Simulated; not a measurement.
# KAlH4 — K-39 NMR of the central transition

Cell: a Materials Project structure (computed, not necessarily an observed phase) whose atoms were relaxed with PBE, the cell held.

```cif
data_KAlH4
_symmetry_space_group_name_H-M 'Pnma'
_symmetry_Int_Tables_number 62
_cell_length_a 8.7681
_cell_length_b 5.7201
_cell_length_c 7.2713
_cell_angle_alpha 90.000
_cell_angle_beta 90.000
_cell_angle_gamma 90.000
loop_
_atom_site_label
_atom_site_type_symbol
_atom_site_symmetry_multiplicity
_atom_site_Wyckoff_symbol
_atom_site_fract_x
_atom_site_fract_y
_atom_site_fract_z
K K 4 c 0.8242 0.7500 0.8352
Al Al 4 c 0.5703 0.2500 0.8206
H9 H 8 d 0.9201 0.9799 0.1876
H17 H 4 c 0.7178 0.2500 0.9570
H21 H 4 c 0.0900 0.7500 0.4333
```

One atom of each set is listed.

The numbers come from a DFT calculation (r2SCAN, plane waves and PAW, scalar-relativistic, 500 eV cutoff, Γ-centred 3×5×4 k-points, Fermi–Dirac smearing 0.02 eV).

K-39 has I = 3/2 and Q = 60.30 mb (Pyykkö 2018); at 28.2 T its Larmor frequency is ν₀ = 56.1 MHz. Only the quadrupole interaction is simulated: positions count from each site's isotropic chemical shift, and J coupling is left out, as are shift anisotropy and dipolar coupling, which fast spinning averages.

Question: What does the K-39 spectrum (fast magic-angle spinning) show for each site?

Answer: 

| site | first shell | C_Q (MHz) | η | P_Q (MHz) | δ_QIS (ppm) | breadth (kHz) |
| --- | --- | --- | --- | --- | --- | --- |
| K | 10 H at 2.66–3.14 Å | -0.991 | 0.62 | 1.05 | -8.82 | 1.14 |

δ_QIS = −(ν_Q²/30ν₀²)[I(I+1) − 3/4](1 + η²/3) × 10⁶ ppm with ν_Q = 3|C_Q|/[2I(2I−1)]; it falls as 1/B₀² in ppm, and the breadth as 1/B₀ in kHz.

The run behind this (24 atoms in its input) took 26 s of wall time on 4 threads of Intel Xeon Platinum 8259CL (Skylake/Cascade Lake), with a peak memory of 1.7 GiB. Command: `dft run input.yaml --threads 4 --pin off --max-ram 10240MiB --backend cpu --events-out ev --progress --plain --runs-dir out`. The host was shared with other jobs. The program was a development build.
